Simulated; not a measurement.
Molecular dynamics on a 2×2×1 supercell (16 atoms) of InGaN2 (ordering on wurtzite), relaxed with r2SCAN. Forces come from PBEsol: a Langevin thermostat at fixed volume, 1700 K, steps of 3 fs. Classical nuclei, no spin polarisation; a few dozen steps show the first response, not equilibrium. The structure comes from a prototype and may be hypothetical.

```yaml
crystal:
  lattice:
    - [6.7187717694, 1.0e-10, 0.0]
    - [-3.3593858847, 5.8186270345, 0.0]
    - [0.0, 0.0, 5.5048038382]
  atoms:
    - { symbol: Ga, position: [0.1666666667, 0.3333333333, 0.0024208227] }
    - { symbol: In, position: [0.3333333333, 0.1666666667, 0.5002698725] }
    - { symbol: "N", position: [0.1666666667, 0.3333333333, 0.3516954192] }
    - { symbol: "N", position: [0.3333333333, 0.1666666667, 0.8956138856] }
    - { symbol: Ga, position: [0.1666666667, 0.8333333333, 0.0024208227] }
    - { symbol: In, position: [0.3333333333, 0.6666666667, 0.5002698725] }
    - { symbol: "N", position: [0.1666666667, 0.8333333333, 0.3516954192] }
    - { symbol: "N", position: [0.3333333333, 0.6666666667, 0.8956138856] }
    - { symbol: Ga, position: [0.6666666667, 0.3333333333, 0.0024208227] }
    - { symbol: In, position: [0.8333333333, 0.1666666667, 0.5002698725] }
    - { symbol: "N", position: [0.6666666667, 0.3333333333, 0.3516954192] }
    - { symbol: "N", position: [0.8333333333, 0.1666666667, 0.8956138856] }
    - { symbol: Ga, position: [0.6666666667, 0.8333333333, 0.0024208227] }
    - { symbol: In, position: [0.8333333333, 0.6666666667, 0.5002698725] }
    - { symbol: "N", position: [0.6666666667, 0.8333333333, 0.3516954192] }
    - { symbol: "N", position: [0.8333333333, 0.6666666667, 0.8956138856] }
kpoints:
  mp_grid: { grid: [3, 3, 2] }
hamiltonian:
  xc: pbesol
scf:
  occupations: { method: fermi_dirac, width: 0.146 }
md:
  ensemble: nvt_langevin
  temperature: 1700
  timestep: 3.0
  n_steps: 20
  initial_velocities: maxwell_boltzmann
  seed: 3944
```

Command: `dft run input.yaml --threads 4 --pin off --max-ram 3686MiB --backend cpu --events-out ev --progress --plain --runs-dir out`.

Q: It ran on 4 threads of Arm Neoverse V1, on a shared host. About how long did it take, and how much host memory at the peak?

A: About 120 s, with a peak of 0.84 GiB.

Q: How do temperature and energy develop?

A: The temperature starts at 1594 K, is lowest at step 5 (586 K, 15 fs) and ends at 1091 K. The thermostat hasn't had time to restore it. The atoms start on their lattice sites with kinetic energy alone, so much of it first passes into potential energy. By the last step the atoms have moved 0.22 Å in the root mean square, the drift of the whole cell taken out, 0.31 Å at most.

| step | t (fs) | T (K) | free energy F from step 0 (meV/atom) | kinetic energy (meV/atom) | largest force (eV/Å) |
| --- | --- | --- | --- | --- | --- |
| 0 | 0 | 1594 | 0.0 | 206.0 | 0.09 |
| 1 | 3 | 1650 | 12.2 | 213.2 | 1.43 |
| 2 | 6 | 1341 | 44.9 | 173.4 | 2.68 |
| 3 | 9 | 1019 | 83.7 | 131.7 | 3.54 |
| 4 | 12 | 831 | 112.4 | 107.5 | 3.75 |
| 5 | 15 | 586 | 123.0 | 75.8 | 3.34 |
| 6 | 18 | 697 | 119.2 | 90.1 | 2.74 |
| 7 | 21 | 803 | 106.7 | 103.8 | 2.57 |
| 8 | 24 | 1171 | 92.6 | 151.4 | 2.69 |
| 9 | 27 | 1185 | 86.0 | 153.2 | 3.01 |
| 10 | 30 | 1237 | 87.9 | 159.9 | 3.17 |
| 11 | 33 | 1267 | 99.3 | 163.8 | 3.02 |
| 12 | 36 | 1034 | 119.7 | 133.7 | 2.97 |
| 13 | 39 | 875 | 139.5 | 113.2 | 3.57 |
| 14 | 42 | 782 | 151.2 | 101.1 | 3.59 |
| 15 | 45 | 961 | 157.8 | 124.2 | 3.19 |
| 16 | 48 | 934 | 158.6 | 120.8 | 3.64 |
| 17 | 51 | 1070 | 149.1 | 138.3 | 3.98 |
| 18 | 54 | 1241 | 137.4 | 160.5 | 3.44 |
| 19 | 57 | 1116 | 133.5 | 144.2 | 3.18 |
| 20 | 60 | 1091 | 137.4 | 141.1 | 3.70 |

Positions (Å) and forces (eV/Å) at step 20:
```
Ga  -0.198   2.023  -0.174     1.710  -0.295   1.310
In   1.894   1.011   2.580     0.048   3.345   1.590
N    0.050   1.826   1.840     0.409   1.434  -0.523
N    1.766   1.178   4.929    -1.645  -1.505  -0.597
Ga  -1.828   5.000   0.083     0.430   0.114  -0.387
In  -0.228   3.843   2.609     2.252  -1.153   0.665
N   -1.788   4.985   2.065    -0.774  -1.563  -1.868
N   -0.101   3.959   4.813    -0.833  -0.292   0.791
Ga   3.462   1.909  -0.069    -1.152   1.413   1.714
In   5.168   0.913   2.704    -1.461   0.302   0.056
N    3.554   2.192   1.992     0.041  -1.465  -0.615
N    4.941   0.924   4.849     1.331  -0.432   0.224
Ga   1.533   4.751   0.121     0.314   0.371  -1.375
In   3.360   3.995   3.034    -1.334  -0.193  -1.153
N    1.571   4.816   1.958    -0.075  -0.588   1.252
N    3.258   3.901   5.156     0.739   0.506  -1.085
```
